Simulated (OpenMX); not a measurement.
PdAu: band structure with PBE

PdAu:

```
Pd Au
1.0
     0.00000    2.68140    2.68140
     2.68140    0.00000    2.68140
     2.68140    2.68140    0.00000
Pd Au
1 1
Direct
  0.00000 0.00000 0.00000
  0.50000 0.50000 0.50000
```

The cell was built by a generator and needn't be a form met in nature.

* Program: OpenMX 3.8.5
* Task: band structure
* Functional: PBE
* Potentials or basis: OpenMX 2013 PBE set, Pd7.0-s3p2d1, Au7.0-s3p2d2, grid cutoff 400 Ry
* k mesh: 7 × 7 × 7
* Occupations: fermi-dirac, width 0.05 eV
* Spin: no spin polarisation
* Mixing scheme: rmm-diisk
* SCF threshold: 1e-08 Ha
* Solver: band
* Max SCF cycles: 100

| Item | Value |
| --- | --- |
| Pressure | 2.4 GPa |
| Band gap along the path | none (metal or under the smearing width) |
| Mulliken charges | Pd -0.22; Au +0.22 e |

Levels at the corners of the path, in eV from the Fermi level:
| point | band 12 | band 13 | band 14 | band 15 | band 16 | band 17 | band 18 | band 19 | band 20 | band 21 |
| --- | --- | --- | --- | --- | --- | --- | --- | --- | --- | --- |
| Γ | -4.24 | -0.49 | -0.48 | -0.48 | 0.67 | 0.67 | 10.28 | 10.28 | 10.29 | 16.26 |
| X | -2.47 | -1.38 | -1.37 | -0.35 | 0.32 | 0.56 | 3.40 | 5.05 | 5.06 | 9.11 |
| W | -2.46 | -1.94 | -1.38 | -1.03 | -1.02 | 2.84 | 2.84 | 3.32 | 4.59 | 11.91 |
| K | -2.67 | -1.49 | -1.33 | -0.89 | -0.79 | 1.58 | 2.05 | 3.89 | 7.01 | 10.83 |
| Γ | -4.24 | -0.49 | -0.48 | -0.48 | 0.67 | 0.67 | 10.28 | 10.28 | 10.29 | 16.26 |
| L | -2.62 | -2.41 | -2.41 | -1.55 | -1.55 | -1.06 | 0.42 | 11.27 | 12.52 | 12.52 |
| U | -2.67 | -1.49 | -1.33 | -0.89 | -0.79 | 1.58 | 2.05 | 3.89 | 7.01 | 10.83 |
| W | -2.46 | -1.94 | -1.38 | -1.03 | -1.02 | 2.84 | 2.84 | 3.32 | 4.59 | 11.91 |
| L | -2.62 | -2.41 | -2.41 | -1.55 | -1.55 | -1.06 | 0.42 | 11.27 | 12.52 | 12.52 |
| K|U | -2.67 | -1.49 | -1.33 | -0.89 | -0.79 | 1.58 | 2.05 | 3.89 | 7.01 | 10.83 |
| X | -2.47 | -1.38 | -1.37 | -0.35 | 0.32 | 0.56 | 3.40 | 5.05 | 5.06 | 9.11 |

Run time: 95 s on 1 thread of Arm Neoverse N1, on a shared host, peak memory 0.57 GiB.

Caveat: Mulliken charges move with the basis; spin-orbit coupling is left out, which moves the levels of the heavy elements; the basis of atomic orbitals isn't converged, which shifts pressures, moduli and gaps.
